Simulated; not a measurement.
All numbers below come from an electronic-structure code, DFT PBE, scalar-relativistic, plane waves, PAW. All cells share a 420 eV cutoff and Γ-centred k meshes spaced at most about 0.3 Å⁻¹ (about 0.25 or finer for metals, 2π included). No spin polarisation.

Formation energies are uncorrected and refer to the elements' standard structures at the same level (O₂ as a molecule).

All energies are static (0 K, no zero-point motion). Larger cells and other orderings weren't all tried, so the list isn't exhaustive. Spin–orbit coupling, which can matter for Hf, is left out.

A search for HfSc2O3 gave 5 distinct relaxed structures. Coordination counts O atoms around Hf and Sc (those within 1.25 times the shortest such distance or 1.15 times the sum of covalent radii, 1.27 where that leaves under three; a plus sign parts nearer from farther groups; the shortest distance is added where it exceeds 1.18 times the sum of covalent radii). Cells relaxed within their symmetry can be saddle points.

Question: Which structure of HfSc2O3 came out lowest?

Answer: The one with space group P6/mmm (No. 191), reached from: random cell. It has a = 5.230 Å, c = 3.085 Å, 12.2 Å³/atom, no gap on the mesh. Around Hf lie 6 O at 2.61 Å, 2 Hf at 3.08 Å and 12 Sc at 3.39 Å; Sc is surrounded by 6 O at 2.16 Å, 5 Sc at 3.02–3.08 Å and 6 Hf at 3.39 Å; around O lie 4 Sc at 2.16 Å, 4 O at 2.61 Å and 2 Hf at 2.61 Å. Its energy over the elements is −2.63 eV/atom. It lies below the elements, which doesn't yet make it stable against other compounds or structures. An observed structure of this formula, if there is one, may be missing.

```cif
data_structure
_symmetry_space_group_name_H-M 'P6/mmm'
_symmetry_Int_Tables_number 191
_cell_length_a 5.2295
_cell_length_b 5.2295
_cell_length_c 3.0848
_cell_angle_alpha 90.000
_cell_angle_beta 90.000
_cell_angle_gamma 120.000
_cell_volume 73.06
loop_
_atom_site_label
_atom_site_type_symbol
_atom_site_symmetry_multiplicity
_atom_site_Wyckoff_symbol
_atom_site_fract_x
_atom_site_fract_y
_atom_site_fract_z
_atom_site_occupancy
Hf1 Hf 1 b 0.00000 0.00000 0.50000 1
Sc1 Sc 2 c 0.33333 0.66667 0.00000 1
O1 O 3 g 0.50000 0.00000 0.50000 1
```

Question: How much higher is the P6/mmm structure with 13.3 Å³/atom and coordination Hf 12 from 3.2 Å, Sc 6 (reached from: PrAl3Ni2 type (P6/mmm))?

Answer: 0.56 eV/atom. It has no gap on its mesh.

Question: How much higher is the P6/mmm structure with 12.7 Å³/atom and coordination Hf 2+6, Sc 2+3 (reached from: random cell)?

Answer: 0.94 eV/atom. It has no gap on its mesh.

Some types were kept out of the candidates beforehand, so the set may lack a known form.
